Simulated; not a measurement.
Computed with DFT PBE, scalar-relativistic, plane waves, PAW. Settings: cutoff 420 eV, Γ-centred meshes spaced at most about 0.3 Å⁻¹, and about 0.25 Å⁻¹ or finer for metals (2π included), Gaussian smearing. No spin polarisation.

These are static total energies at zero pressure.

Two relaxed structures of SnTe3As:

A.

Space group Pm-3m (No. 221). a = 5.467 Å, b = 5.467 Å, c = 5.467 Å, α = 90.00°, β = 90.00°, γ = 90.00°
```
atom  site  symmetry       x       y       z
  Sn    1a      m-3m  0.0000  0.0000  0.0000
  Te    3c    4/mm.m  0.0000  0.5000  0.5000
  As    1b      m-3m  0.5000  0.5000  0.5000
```

B.

Space group P4/mmm (No. 123). a = 6.082 Å, b = 6.082 Å, c = 5.350 Å, α = 90.00°, β = 90.00°, γ = 90.00°
```tsv
atom	site	symmetry	x	y	z
Sn	1b	4/mmm	0.0000	0.0000	0.5000
Te	1d	4/mmm	0.5000	0.5000	0.5000
Te	2e	mmm.	0.0000	0.5000	0.5000
As	1a	4/mmm	0.0000	0.0000	0.0000
```

Question: Which is lower in energy, and by how much?

Answer: A is lower, by 90 meV/atom. A has the antiperovskite type, space group Pm-3m (No. 221), 32.7 Å³/atom and no gap on its mesh; B has space group P4/mmm (No. 123), 39.6 Å³/atom and no gap. Counting Sn or Te atoms around As (for each partner element, those within 1.25 times its shortest distance or 1.15 times the sum of covalent radii, where it is the nearest in units of that sum or under 1.3), A has As 6 and B has As 2. The denser one is the lower, and pressure would at first widen the difference. Even the lower one lies +0.32 eV/atom against the reference forms of the elements (uncorrected), so neither is stable at this level. In A, Sn is surrounded by 12 Te at 3.87 Å; around Te lie 2 As at 2.73 Å, 4 Sn at 3.87 Å and 8 Te at 3.87 Å; As is surrounded by 6 Te at 2.73 Å. In B, Sn has 2 As at 2.67 Å and 4 Te at 3.04 Å; Te on a site of symmetry 4/mmm has 4 Te at 3.04 Å; around As lie 2 Sn at 2.67 Å; 1 more site not described. Both come from invented guesses. The lowest form computed isn't among them: it has space group P4mm (No. 99), 35.9 Å³/atom and lies 202 meV/atom below the best shown.

Spin–orbit coupling, which can matter for Te, is left out. In Pm-3m, P4/mmm an odd number of electrons in the primitive cell allows no gap without spin; a larger cell or a magnetic state could open one. Cells relaxed within their symmetry can be saddle points. Some types were kept out of the candidates beforehand, so the set may lack a known form.
